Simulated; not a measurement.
Te2Mo2Pt, before and after

The guess for Te2Mo2Pt was made by a generator: species swapped into a database cell of TmAl2Ge2 (P-3m1, No. 164), with Pt on the Tm sites, Te on the Al sites and Mo on the Ge sites. Its size is a rough estimate.

start.xyz

```xyz
5
Lattice="4.5983 0.0000 0.0000 -2.2992 3.9823 0.0000 0.0000 0.0000 7.1079" Properties=species:S:1:pos:R:3 pbc="T T T"
Te    0.0000    2.6549    4.5950
Te    2.2992    1.3274    2.5128
Mo    0.0000    2.6549    1.8157
Mo    2.2992    1.3274    5.2922
Pt    0.0000    0.0000    0.0000
```

These are results of an electronic-structure code, DFT PBE, scalar-relativistic, plane waves, PAW, not measurements. Cutoff 420 eV, Gaussian smearing, Γ-centred meshes. Cell and atoms relax first on a coarse mesh, the cell is then made exact in the group found at 0.06 to 0.08 Å, and last on a converged mesh; the steps can't lower the symmetry of their start. No spin polarisation.

end.xyz

```xyz
5
Lattice="4.4644 0.0000 0.0000 -2.2322 3.8663 0.0000 0.0000 0.0000 7.6488" Properties=species:S:1:pos:R:3 pbc="T T T"
Te    0.0000    2.5775    5.6048
Te    2.2322    1.2888    2.0440
Mo    0.0000    2.5775    0.6629
Mo    2.2322    1.2888    6.9859
Pt    0.0000    0.0000    0.0000
```

The symmetry stays P-3m1 (No. 164). The volume per atom grows by 1.4 %, from 26.0 to 26.4 Å³. The shortest distance goes from 2.74 Å (Te–Mo) to 2.66 Å (Mo–Pt). The ratio c/a of the conventional cell changes by a factor of 1.11. The end is written in a standard setting, so origin, axes and order of atoms can differ from the start's.

For Te2Mo2Pt, the volume per atom is 26.4 Å³, the density is 8.1 g/cm³ and the energy over the elements is +0.11 eV/atom. The gap on the 12×12×4 mesh of the 5-atom cell is 0 eV (a metal).

The zero of energy is the elements' standard structures at the same level; no fitted shifts are applied. It can't be a ground state, since the elements alone are lower.

The last run used Gaussian smearing of 0.10 eV. No dispersion correction is applied, so the spacing and binding between layers, chains or molecules are poorly described. These runs have no spin–orbit coupling, which can matter for Pt and Te. The reference form of Te is held partly by dispersion forces, which this level lacks. A structure relaxed within its symmetry needn't be a true minimum. Another cell of the same search, in P-6m2, lies 44 meV/atom lower, so this cell isn't the stable form at this level.

Wall time of the runs with 5 atoms in the input, where recorded: PBE single point, 28 s; PBE cell relaxation (3 runs), 63 s to 2.9 min each. They ran on one thread of Arm Neoverse V2. Launch command: `dft run input.yaml --threads 1 --pin off --max-ram 2560MiB --backend cpu --events-out ev --progress --plain --runs-dir out`. The times give a sense of scale, and aren't a controlled comparison. The hosts were shared, and the program was a development build.
